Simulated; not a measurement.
A trial cell of Cd₃SnS₄, before relaxation:

```cif
data_structure
_symmetry_space_group_name_H-M 'P 1'
_symmetry_Int_Tables_number 1
_cell_length_a 3.8192
_cell_length_b 3.8192
_cell_length_c 10.7946
_cell_angle_alpha 90.000
_cell_angle_beta 90.000
_cell_angle_gamma 90.000
_cell_volume 157.45
loop_
_atom_site_label
_atom_site_type_symbol
_atom_site_fract_x
_atom_site_fract_y
_atom_site_fract_z
_atom_site_occupancy
Cd1 Cd 0.50000 0.50000 0.75043 1
Cd2 Cd 0.00000 0.00000 0.50000 1
Cd3 Cd 0.50000 0.50000 0.24957 1
Sn1 Sn 0.00000 0.00000 0.00000 1
S1 S 0.00000 0.00000 0.25308 1
S2 S 0.50000 0.50000 0.00000 1
S3 S 0.00000 0.00000 0.74692 1
S4 S 0.50000 0.50000 0.50000 1
```

Level of theory: DFT PBE, scalar-relativistic, plane waves, PAW. Cutoff 420 eV, Gaussian smearing, Γ-centred meshes. Cell and atoms relax first on a coarse mesh, the cell is then made exact in the group found at 0.06 to 0.08 Å, and last on a converged mesh; the steps can't lower the symmetry of their start. No spin polarisation.

A guess keeps its type if space group and coordination stay and the shape of the cell changes little (axis ratios within about 15 %, angles within 6°); the volume may change.

**Question.** Will the relaxed cell still be of the starting type?

**Answer.** It keeps its type. The symmetry stays P4/mmm (No. 123). The volume per atom grows by 10.6 %, from 19.7 to 21.8 Å³. The shortest distance goes from 2.67 Å (Cd–S) to 2.69 Å (Cd–S). The ratio c/a of the conventional cell changes by a factor of 0.99. Counting neighbours within 15 % of an atom's shortest distance, the start has Cd 6, S 6, Sn 6 and the end Cd 6, S 6, Sn 6.

Formation energies are uncorrected and refer to the elements' standard structures at the same level. The references include grey tin.

**Question.** At what energy does it end?

**Answer.** −0.49 eV/atom.

The last run used an 8×8×4 mesh (in the run's order of axes) for its 8-atom cell and Gaussian smearing of 0.10 eV. The reference form of S is held partly by dispersion forces, which this level lacks. A structure relaxed within its symmetry needn't be a true minimum. Another cell of the same search, in I-42m, lies 34 meV/atom lower, so this cell isn't the stable form at this level.

Time and hardware: 3 of the runs behind this (PBE cell relaxation; inputs of 8 atoms) took 30 s to 6.2 min of wall time each, on one thread of Intel Xeon at 2.5 GHz (Skylake/Cascade Lake). Launch command: `dft run input.yaml --threads 1 --pin off --max-ram 2560MiB --backend cpu --events-out ev --progress --plain --runs-dir out`. The hosts were shared with other jobs. The program was a development build.
